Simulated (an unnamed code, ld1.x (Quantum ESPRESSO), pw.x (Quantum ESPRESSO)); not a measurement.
From atom to crystal: PAW potential for H

ld1.x (Quantum ESPRESSO) 7.5 input, shortened:

```
&input
   title='H', zed=1., rel=1, dft='PW', iswitch=3,
   config='1s1 2p-2'
 /
 &inputp
   pseudotype=3, lpaw=.true., tm=.true., lloc=-1, rcloc=1.25,
   nlcc=.false.,
   which_augfun='PSQ', rmatch_augfun_nc=.true.
 /
4
1S  1  0   1.00   0.00  1.10  1.35  0.0
1S  1  0   0.00   0.30  1.10  1.35  0.0
2P  2  1  -2.00   0.20  1.25  1.40  0.0
2P  2  1  -2.00   1.20  1.25  1.40  0.0
 &test
   configts(1)='1s1'
 /
```

Atomic tests: cutoffs needed: 12 Ry and 21 Ry (the cutoffs (Ry, on a coarse ladder) from which the occupation-weighted sum of valence levels, in a spherical-Bessel basis at the reference potential, stays within 10 and 1 mRy of its value at 400 Ry); ghost test: no extra level below or beside the all-electron valence levels (s, p, d, f tested) (spherical-Bessel basis up to 400 Ry, 20 bohr box); lowest eigenvalue of the overlap operator: 0.99 (p channel).

Crystal test: fcc H in pw.x 7.5, no spin, 18³ k-points, Fermi–Dirac smearing 0.01 Ry, cutoffs 40/320 Ry. The lattice is a test structure that the element need not adopt, and mesh and smearing are coarse.

pw.x input:

```
&control
  calculation='scf', prefix='x', pseudo_dir='./', outdir='./tmp', tstress=.true., disk_io='low'
/
&system
  ibrav=0, nat=1, ntyp=1, ecutwfc=40, ecutrho=320, nbnd=7,
  occupations='smearing', smearing='fd', degauss=0.01
/
&electrons
  conv_thr=1e-09, mixing_beta=0.4, electron_maxstep=70
/
ATOMIC_SPECIES
H 1.0 H.UPF
CELL_PARAMETERS angstrom
  0.00000000 1.13379931 1.13379931
  1.13379931 0.00000000 1.13379931
  1.13379931 1.13379931 0.00000000
ATOMIC_POSITIONS crystal
H 0.0000 0.0000 0.0000
K_POINTS automatic
18 18 18 0 0 0
```

```bash
pw.x < H.scf.in > H.scf.out
```

How does the run end?

It converges; the pressure is 0.26 GPa against -0.13 GPa from all-electron LAPW. This is a poor potential for the solid. The log shows:

```
     Exchange-correlation= SLA  PW   NOGX NOGC
     number of k points=   195  Fermi-Dirac smearing, width (Ry)=  0.0100
     iteration #  1     ecut=    40.00 Ry     beta= 0.40
     negative rho (up, down):  1.843E-03 0.000E+00
     total energy              =      -1.07262755 Ry
     estimated scf accuracy    <       0.01096808 Ry
     iteration #  2     ecut=    40.00 Ry     beta= 0.40
     negative rho (up, down):  1.760E-02 0.000E+00
     total energy              =      -1.07258579 Ry
     estimated scf accuracy    <       0.00235917 Ry
     iteration #  3     ecut=    40.00 Ry     beta= 0.40
     negative rho (up, down):  2.581E-02 0.000E+00
     total energy              =      -1.07224305 Ry
     estimated scf accuracy    <       0.00024749 Ry
     iteration #  4     ecut=    40.00 Ry     beta= 0.40
     negative rho (up, down):  2.649E-02 0.000E+00
     total energy              =      -1.07260416 Ry
     estimated scf accuracy    <       0.00034095 Ry
     [... 17 iterations left out ...]
     iteration # 22     ecut=    40.00 Ry     beta= 0.40
     negative rho (up, down):  2.022E-02 0.000E+00
     total energy              =      -1.07246005 Ry
     estimated scf accuracy    <       0.00000007 Ry
     iteration # 23     ecut=    40.00 Ry     beta= 0.40
     negative rho (up, down):  2.022E-02 0.000E+00
     total energy              =      -1.07246007 Ry
     estimated scf accuracy    <          5.0E-09 Ry
     iteration # 24     ecut=    40.00 Ry     beta= 0.40
     negative rho (up, down):  2.021E-02 0.000E+00
     total energy              =      -1.07246006 Ry
     estimated scf accuracy    <          2.0E-09 Ry
     iteration # 25     ecut=    40.00 Ry     beta= 0.40
     negative rho (up, down):  2.022E-02 0.000E+00
     the Fermi energy is     4.1029 ev
!    total energy              =      -1.07246006 Ry
     estimated scf accuracy    <          4.0E-10 Ry
     smearing contrib. (-TS)   =      -0.00044556 Ry
     convergence has been achieved in  25 iterations
          total   stress  (Ry/bohr**3)                   (kbar)     P=        2.55
```

Run time: one of the runs behind this needed 0.63 s (wall time) on one thread of Arm Neoverse V1. The machine was shared with other jobs.
